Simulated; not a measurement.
Input and output of a relaxation of cell and atoms on SrGeO3 on the sites of the cubic perovskite structure (relaxed group Pm-3m) (a plane-wave code, r2SCAN). It starts from the PBE minimum.

The input:
```yaml
crystal:
  lattice:
    - [3.8556378132, 0.0, 0.0]
    - [0.0, 3.8556378132, 0.0]
    - [0.0, 0.0, 3.8556378132]
  atoms:
    - { symbol: Sr, position: [0.0, 0.0, 0.0] }
    - { symbol: Ge, position: [0.5, 0.5, 0.5] }
    - { symbol: O, position: [0.5, 0.0, 0.5] }
    - { symbol: O, position: [0.5, 0.5, 0.0] }
    - { symbol: O, position: [0.0, 0.5, 0.5] }
kpoints:
  mp_grid: { grid: [6, 6, 6] }
hamiltonian:
  xc: r2scan
scf:
  occupations: { method: fermi_dirac, width: 0.02 }
relax:
  f_tol: 0.005
  cell: {}
output:
  write_density: true
  write_potential: true
  elf: true
  volumetric_format: npy
```

Run as `dft run input.yaml --threads 2 --pin off --max-ram 29491MiB --backend cpu --events-out ev --progress --plain --runs-dir out`. It took 10 s on 2 threads of AMD EPYC 7R13 Processor (Zen 3) (shared host), load about 1.3 per core; peak host memory 0.51 GiB.

The log, with set-up remarks and timings taken out:
```
Functional definition: r2SCAN
Crystal: 5 atoms, lattice volume = 57.318 Å³
Basis set: ecut = 500 eV, 1419 PW (Γ)
Bands: 26, of which v1, the nominal top of the filled ones, is band 21 counted from 1 (20 counted from 0)
Symmetry: 48 space group operations
Space group: Pm-3m (ITA 221)
k-points: 20 of 216
SCF 1 converged in 7 iterations: F = -9568.108724 eV  dr2 = 1.47e-8
relax step 1: F+E_penalty+E_count = -9568.10872427 eV  P = -7.214 GPa  Ω = 57.318 Å³
SCF 2 converged in 6 iterations: F = -9568.161259 eV  dr2 = 3.43e-7
relax step 2: F+E_penalty+E_count = -9568.16125900 eV  P = -1.775 GPa  Ω = 55.515 Å³
SCF 3 converged in 5 iterations: F = -9568.164464 eV  dr2 = 1.51e-7
relax step 3: F+E_penalty+E_count = -9568.16446417 eV  P = +0.151 GPa  Ω = 54.951 Å³
SCF 4 converged in 4 iterations: F = -9568.164460 eV  dr2 = 1.47e-8
relax step 4: F+E_penalty+E_count = -9568.16446002 eV  P = -0.003 GPa  Ω = 54.994 Å³
SCF 5 converged in 5 iterations: F = -9568.163093 eV  dr2 = 4.00e-11
relax step 5: F+E_penalty+E_count = -9568.16309350 eV  P = +0.012 GPa  Ω = 54.994 Å³  (SCF on a basis re-selected at this cell)
Free energy (F): -9568.163093 eV
Fermi energy:    10.950653 eV
--- Per-component energies (eV) ---
  E_band       = -129.724642
  E_kinetic    = 895.430413
  E_local      = -3663.811980
  E_nonlocal   = 772.074717
  E_hartree    = 1446.623852
  E_xc         = -455.804050
  E_vxc        = -566.383097
  E_paw        = -5239.217758
  E_vpaw       = -493.495187
  E_vtau       = 33.209382
  E_ewald      = -3322.133980
  E_core_change = -1.327625
--- Stress (GPa, compression-positive) ---
        0.012277       0.000000       0.000000
        0.000000       0.012277       0.000000
        0.000000       0.000000       0.012277
  P = ⅓ Tr σ = 0.0123 GPa (0.123 kbar)
--- Relaxed structure (4 steps of the walk, 4 accepted, 1 SCFs on fresh bases) ---
  F+E_penalty+E_count = -9568.16309350 eV
  cell:  # Å, volume = 54.9942 Å³
    - [3.802819, 0.000000, 0.000000]
    - [0.000000, 3.802819, 0.000000]
    - [0.000000, 0.000000, 3.802819]
  atoms:
    - { symbol: Sr, position: [0.000000, 0.000000, 0.000000] }
    - { symbol: Ge, position: [0.500000, 0.500000, 0.500000] }
    - { symbol: O, position: [0.500000, 0.000000, 0.500000] }
    - { symbol: O, position: [0.500000, 0.500000, 0.000000] }
    - { symbol: O, position: [0.000000, 0.500000, 0.500000] }
```

Planar averages along the third cell vector, from rho_z.tsv and v_z.tsv (valence density with its augmentation; electrostatic potential energy of an electron, of which only differences have a meaning):
```
z (Å)  ρ (e/Å³)  v_es (eV)
 0.00     0.937      -5.75
 0.13     0.901      -4.92
 0.25     0.806      -2.62
 0.38     0.671       0.68
 0.51     0.525       4.32
 0.63     0.395       7.62
 0.76     0.301       9.73
 0.89     0.249      10.63
 1.01     0.245      10.67
 1.14     0.293      10.04
 1.27     0.406       8.37
 1.39     0.618       5.76
 1.52     0.976       3.15
 1.65     1.484       0.90
 1.77     2.002      -0.68
 1.90     2.233      -1.26
 2.03     2.002      -0.68
 2.15     1.484       0.90
 2.28     0.976       3.15
 2.41     0.618       5.76
 2.54     0.406       8.37
 2.66     0.293      10.04
 2.79     0.245      10.67
 2.92     0.249      10.63
 3.04     0.301       9.73
 3.17     0.395       7.62
 3.30     0.525       4.32
 3.42     0.671       0.68
 3.55     0.806      -2.62
 3.68     0.901      -4.92
```

In 4 steps the volume changed by -4.1 %; between the first SCF and the last, each on a basis chosen for its cell, the energy fell by 10.9 meV an atom. At the end: space group Pm-3m (No. 221), cubic; conventional cell a = 3.803 Å, 11.00 Å³ an atom. Around Sr lie 12 O at 2.69 Å; around Ge lie 6 O at 1.90 Å; around O lie 2 Ge at 1.90 Å and 4 Sr at 2.69 Å.

No spin polarisation and no zero-point or thermal motion.
